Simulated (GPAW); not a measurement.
# NbW (Fm-3m) in GPAW: further runs, part 2 of 2

GPAW 26.7.0.

**3. Optical spectrum, PBE**

This run uses another cell than the first one, of 18.34 Å³/atom, 1.021 times its volume.

File run.py:

```python
from ase.dft.bandgap import bandgap
from ase.io import read, write
from gpaw import GPAW, PW
from gpaw.response.df import DielectricFunction

atoms = read('POSCAR')

calc = GPAW(mode=PW(400),
            xc='PBE',
            kpts={'size': (7, 7, 7), 'gamma': True},
            occupations={'name': 'fermi-dirac', 'width': 0.05},
            nbands=26,
            convergence={'density': 1e-06},
            maxiter=150,
            txt='gpaw.txt')
atoms.calc = calc
energy = atoms.get_potential_energy()
calc.write('gs.gpw')
write('result.traj', atoms)
print(f'Energy: {energy:.6f} eV')
print('Fermi level:', round(calc.get_fermi_level(), 4), 'eV')
print(f'Gap: {bandgap(calc)[0]:.4f} eV, direct: {bandgap(calc, direct=True)[0]:.4f} eV')

dense = calc.fixed_density(kpts={'size': (22, 22, 22), 'gamma': True},
                           nbands=40, convergence={'bands': 34, 'eigenstates': 1e-7},
                           update_fermi_level=True, txt='dense.txt')
dense.write('dense.gpw', mode='all')

df = DielectricFunction('dense.gpw', frequencies={'type': 'nonlinear', 'domega0': 0.05, 'omega2': 10},
                        eta=0.1, ecut=50, nbands=34, rate='eta', txt='df.txt')
for direction in ['x']:
    df.get_dielectric_function(xc='RPA', direction=direction, filename=f'df_{direction}.csv')
```

File POSCAR:

```
NbW
1.0
    0.0000000000      2.6371536775      2.6371536775
    2.6371536775      0.0000000000      2.6371536775
    2.6371536775      2.6371536775      0.0000000000
Nb W
1 1
Direct
    0.0000000000      0.0000000000      0.0000000000
    0.5000000000      0.5000000000      0.5000000000
```

Potentials or basis: GPAW PAW data sets (gpaw-data 1.2.1), pw.

On the command line:

```console
> OMP_NUM_THREADS=1 python run.py
```

gpaw.txt:

```text
__  _  _
 | _ |_)|_||  |
 |__||  | ||/\| - 26.7.0

Input parameters:
  mode=PW(ecut=400.0),
  convergence={'density': 1e-06},
  kpts=MonkhorstPack(size=(7, 7, 7), gamma=True),
  maxiter=150,
  nbands=26,
  occupations=Occupations(name='fermi-dirac', width=0.05),
  xc=XC(name='PBE')

Diagonalizing LCAO Hamiltonian
Converting LCAO to pw mode

               W

       Nb

Atoms  # Å, Bohr magnetons
|   | symbol |        x |        y |        z |    initial magnetic moments |
|---|--------|----------|----------|----------|-----------------------------|
| 0 |     Nb | 0.000000 | 0.000000 | 0.000000 | ( 0.0000,  0.0000,  0.0000) |
| 1 |      W | 2.637154 | 2.637154 | 2.637154 | ( 0.0000,  0.0000,  0.0000) |

Unit cell  # Å
| periodic |        x |        y |        z |  lengths |    angles |
|----------|----------|----------|----------|----------|-----------|
|      yes | 0.000000 | 2.637154 | 2.637154 | 3.729498 | 60.000000 |
|      yes | 2.637154 | 0.000000 | 2.637154 | 3.729498 | 60.000000 |
|      yes | 2.637154 | 2.637154 | 0.000000 | 3.729498 | 60.000000 |

Number of symmetries: 48
Symmetry operations  # r_c * U_cc + t_c -> r_c
|    | kind |            matrix            |
|----|------|------------------------------|
|  0 |  σ   |  1, 0, 0,  1, 0,-1,  1,-1, 0 |
|  1 |  C2  |  1, 0, 0,  1,-1, 0,  1, 0,-1 |
|  2 |  E   |  1, 0, 0,  0, 1, 0,  0, 0, 1 |
|  3 |  σ   |  1, 0, 0,  0, 0, 1,  0, 1, 0 |
|  4 |  C4  |  1, 0,-1,  1, 0, 0,  1,-1, 0 |
|  5 |  S6  |  1, 0,-1,  1,-1, 0,  1, 0, 0 |
|  6 |  σ   |  1, 0,-1,  0, 1,-1,  0, 0,-1 |
|  7 |  C3  |  1, 0,-1,  0, 0,-1,  0, 1,-1 |
|  8 |  S6  |  1,-1, 0,  1, 0, 0,  1, 0,-1 |
|  9 |  C4  |  1,-1, 0,  1, 0,-1,  1, 0, 0 |
| 10 |  C3  |  1,-1, 0,  0,-1, 1,  0,-1, 0 |
| 11 |  σ   |  1,-1, 0,  0,-1, 0,  0,-1, 1 |
| 12 |  σ   |  0, 1, 0,  1, 0, 0,  0, 0, 1 |
| 13 |  C4  |  0, 1, 0,  0, 1,-1, -1, 1, 0 |
| 14 |  C3  |  0, 1, 0,  0, 0, 1,  1, 0, 0 |
| 15 |  S6  |  0, 1, 0, -1, 1, 0,  0, 1,-1 |
| 16 |  C2  |  0, 1,-1,  1, 0,-1,  0, 0,-1 |
| 17 |  σ   |  0, 1,-1,  0, 1, 0, -1, 1, 0 |
| 18 |  S4  |  0, 1,-1,  0, 0,-1,  1, 0,-1 |
| 19 |  C4  |  0, 1,-1, -1, 1, 0,  0, 1, 0 |
| 20 |  C3  |  0, 0, 1,  1, 0, 0,  0, 1, 0 |
| 21 |  σ   |  0, 0, 1,  0, 1, 0,  1, 0, 0 |
| 22 |  S6  |  0, 0, 1,  0,-1, 1, -1, 0, 1 |
| 23 |  C4  |  0, 0, 1, -1, 0, 1,  0,-1, 1 |
| 24 |  S4  |  0, 0,-1,  1, 0,-1,  0, 1,-1 |
| 25 |  C3  |  0, 0,-1,  0, 1,-1,  1, 0,-1 |
| 26 |  C2  |  0, 0,-1,  0,-1, 0, -1, 0, 0 |
| 27 |  S6  |  0, 0,-1, -1, 0, 0,  0,-1, 0 |
| 28 |  S4  |  0,-1, 1,  1,-1, 0,  0,-1, 0 |
| 29 |  C4  |  0,-1, 1,  0, 0, 1, -1, 0, 1 |
| 30 |  C2  |  0,-1, 1,  0,-1, 0,  1,-1, 0 |
| 31 |  σ   |  0,-1, 1, -1, 0, 1,  0, 0, 1 |
| 32 |  C3  |  0,-1, 0,  1,-1, 0,  0,-1, 1 |
| 33 |  S6  |  0,-1, 0,  0, 0,-1, -1, 0, 0 |
| 34 |  S4  |  0,-1, 0,  0,-1, 1,  1,-1, 0 |
| 35 |  C2  |  0,-1, 0, -1, 0, 0,  0, 0,-1 |
| 36 |  C2  | -1, 1, 0,  0, 1, 0,  0, 1,-1 |
| 37 |  S6  | -1, 1, 0,  0, 1,-1,  0, 1, 0 |
| 38 |  S4  | -1, 1, 0, -1, 0, 1, -1, 0, 0 |
| 39 |  C3  | -1, 1, 0, -1, 0, 0, -1, 0, 1 |
| 40 |  S6  | -1, 0, 1,  0, 0, 1,  0,-1, 1 |
| 41 |  C2  | -1, 0, 1,  0,-1, 1,  0, 0, 1 |
| 42 |  C3  | -1, 0, 1, -1, 1, 0, -1, 0, 0 |
| 43 |  S4  | -1, 0, 1, -1, 0, 0, -1, 1, 0 |
| 44 |  C2  | -1, 0, 0,  0, 0,-1,  0,-1, 0 |
| 45 |  i   | -1, 0, 0,  0,-1, 0,  0, 0,-1 |
| 46 |  σ   | -1, 0, 0, -1, 1, 0, -1, 0, 1 |
| 47 |  C2  | -1, 0, 0, -1, 0, 1, -1, 1, 0 |

BZ-sampling:
  Number of BZ points: 343
  Number of IBZ points: 20

  Monkhorst-Pack size: [7, 7, 7]
  Monkhorst-Pack shift: [0, 0, 0]

K-points  # in reciprocal-cell coordinates
|     |                                coordinates |     weight |
|-----|--------------------------------------------|------------|
|   0 | (  0.00000000,   0.00000000,   0.00000000) | 0.00291545 |
|   1 | (  0.14285714,   0.14285714,   0.00000000) | 0.01749271 |
|   2 | (  0.14285714,   0.14285714,   0.14285714) | 0.02332362 |
|   3 | (  0.28571429,   0.14285714,   0.14285714) | 0.03498542 |
|   4 | (  0.28571429,   0.28571429,   0.00000000) | 0.01749271 |
|   5 | (  0.28571429,   0.28571429,   0.14285714) | 0.06997085 |
|   6 | (  0.28571429,   0.28571429,   0.28571429) | 0.02332362 |
|   7 | (  0.42857143,  -0.28571429,  -0.28571429) | 0.03498542 |
|   8 | (  0.42857143,   0.28571429,  -0.42857143) | 0.13994169 |
|   9 | (  0.42857143,   0.28571429,  -0.28571429) | 0.06997085 |
| ... |                                            |            |
|  19 | (  0.42857143,   0.42857143,   0.42857143) | 0.02332362 |

Plane wave coefficients: 674
Cutoff: 400.0 eV

Spin-components: 1 (collinear spins)
Bands:           26
Projectors:      12
Spin-degeneracy: 2
Datatype:        complex128

Parallelization:
  kpt:    1
  domain: 1
  band:   1

Density:
  Valence electrons: 27.0
  Components: 1
  Grid points: [18 18 18]
  Charge: 0.0  # |e|

Potential:
  Grid points: [18 18 18]

species:
  Nb:
    name:    Niobium
    Z:       41.0
    valence: 13
    core:    28
    charge:  0.0  # [|e|]
    compensation charges:
      type: gauss
      rc: 0.40  # [Å]
      lmax: 2
    cutoffs:
      filter: 2.35  # [Å]
      core: 1.51  # [Å]
    projectors
    | kind |    occ | energy [eV] | rcut [Å] |
    |------|--------|-------------|----------|
    |   4s |  2.000 |     -58.361 |    1.323 |
    |   5s |  1.000 |      -3.980 |    1.323 |
    |   4p |  6.000 |     -34.526 |    1.323 |
    |   5p |  0.000 |      -1.111 |    1.323 |
    |   4d |  4.000 |      -3.041 |    1.244 |
    |    d |        |      24.171 |    1.244 |

    Using partial waves for Nb as LCAO basis

  W:
    name:    Tungsten
    Z:       74.0
    valence: 14
    core:    60
    charge:  0.0  # [|e|]
    compensation charges:
      type: gauss
      rc: 0.40  # [Å]
      lmax: 2
    cutoffs:
      filter: 2.36  # [Å]
      core: 3.02  # [Å]
    projectors
    | kind |    occ | energy [eV] | rcut [Å] |
    |------|--------|-------------|----------|
    |   5s |  2.000 |     -78.830 |    1.344 |
    |   6s |  2.000 |      -5.697 |    1.344 |
    |   5p |  6.000 |     -43.233 |    1.355 |
    |   6p |  0.000 |      -1.367 |    1.355 |
    |   5d |  4.000 |      -4.494 |    1.228 |
    |    d |        |      22.717 |    1.228 |

    Using partial waves for W as LCAO basis

Reference energy: -542677.819444  # eV

eigensolver:
  PPCG
  Converge bands: occupied
  niter=2

density mixing:
  MSR1-Mixer
  Pratt-step length: 0.05
  Maximum mixing coefficient: 0.75
  Old densities: 10
  SVD Regularization: 0.005
  Good broyden scale: 1.0
  Trust region scale: 1.0
  Backstep threshold: 4.0
  History deletion threshold: 6.0
  Fourier metric: weight=20.0, sigma=0.015

occupation numbers:
  Fermi-Dirac:
    width: 0.0500  # eV

poisson solver:
  ecut: 3200.0  # eV

xc functional:
  name: PBE with 2 nearest neighbor stencil

convergence criteria:
- Maximum integral of absolute [dens]ity change: 1e-06 electrons / valence electron
- Maximum [total energy] change in last 3 cyles: 0.0005 eV / valence electron
- Maximum integral of absolute [eigenst]ate change: 4e-08 eV^2 / valence electron
maximum number of iterations: 150

SCF iterations
|iter     | |      energy | eigst |  dens |
|---------|-|-------------|-------|-------|
|iter:   1| |  -20.431908 | -0.14 |       |
|iter:   2| |  -20.136358 | -2.43 | -1.12 |
|iter:   3| |  -19.501932 | -1.76 | -1.19 |
|iter:   4| |  -19.487433 | -2.81 | -1.61 |
|iter:   5| |  -19.486839 | -3.63 | -1.93 |
|iter:   6| |  -19.487502c| -4.13 | -2.26 |
|iter:   7| |  -19.487307c| -5.36 | -2.96 |
|iter:   8| |  -19.487310c| -7.07 | -3.87 |
|iter:   9| |  -19.487309c| -8.27c| -4.44 |
|iter:  10| |  -19.487309c| -8.96c| -5.39 |
|iter:  11| |  -19.487310c| -9.76c| -6.01c|

Converged in 11 steps
Energy contributions relative to reference atoms: (reference = -542677.819444)

Energy contributions:
  Kinetic:          10.323110
  Coulomb:         -13.781059
  Zero:             -0.117624
  External:          0.000000
  Xc:              -15.905876
  Entropy:          -0.011721
  Spinorbit:         0.000000
  ----------------------------
  Free energy:     -19.493170
  Extrapolated:    -19.487310

dipole moment: (-19.286239, -19.286239, -19.286239)  # |e|*Ang

Fermi level: 11.646
Eigenvalues  # (at kpt = [0.000, 0.000, 0.000])
| band index |      eig [eV] | occ [0-2] |
|------------|---------------|-----------|
|          0 |       -61.830 |     2.000 |
|        ... |               |           |
|          6 |       -19.020 |     2.000 |
|          7 |       -19.020 |     2.000 |
|          8 |         4.468 |     2.000 |
|          9 |         7.918 |     2.000 |
|         10 |         7.918 |     2.000 |
|         11 |         8.257 |     2.000 |
[... 8 lines left out ...]
|         20 |        24.013 |     0.000 |
|         21 |        24.013 |     0.000 |
|        ... |               |           |
|         25 |        26.977 |     0.000 |

No gap
No difference between direct/indirect transitions
# Writing to gs.gpw (mode='')
```

Run time: 5 min. Hardware: 1 thread of Arm Neoverse V1, shared host; peak memory 0.51 GiB.

What came out:

```
Free energy            : -19.4932 eV
Band gap on the k mesh : none (metal or under the smearing width)
```

Dielectric function (mean over the directions given):
```csv
energy (eV),real part,imaginary part
0.41,-116.44,274.37
1.04,-18.15,71.15
1.66,-16.14,49.27
2.30,-14.09,28.30
2.91,-10.79,21.23
3.56,-11.87,19.14
4.16,-12.58,11.82
4.79,-9.11,7.27
5.53,-6.80,5.49
6.15,-4.72,4.21
6.79,-4.66,5.02
7.38,-4.52,3.29
8.07,-3.63,2.00
8.71,-2.74,1.20
9.27,-1.77,0.94
10.06,-0.67,1.41
10.67,-0.36,1.61
11.31,-0.55,2.15
11.96,-0.54,1.82
12.53,-0.79,2.00
13.24,-0.99,1.71
13.85,-1.07,1.28
14.61,-0.78,0.88
15.26,-0.54,0.81
15.94,-0.32,0.70
16.64,-0.09,0.74
17.36,-0.13,0.82
18.12,-0.20,0.74
18.90,-0.03,0.59
19.87,0.00,0.50
```

Caveat: the intraband term hangs on this k mesh; the long-wavelength limit can be off by several per cent where d states take part; independent-particle spectra lack excitons. The run has no spin-orbit coupling, so splittings on W are missing.
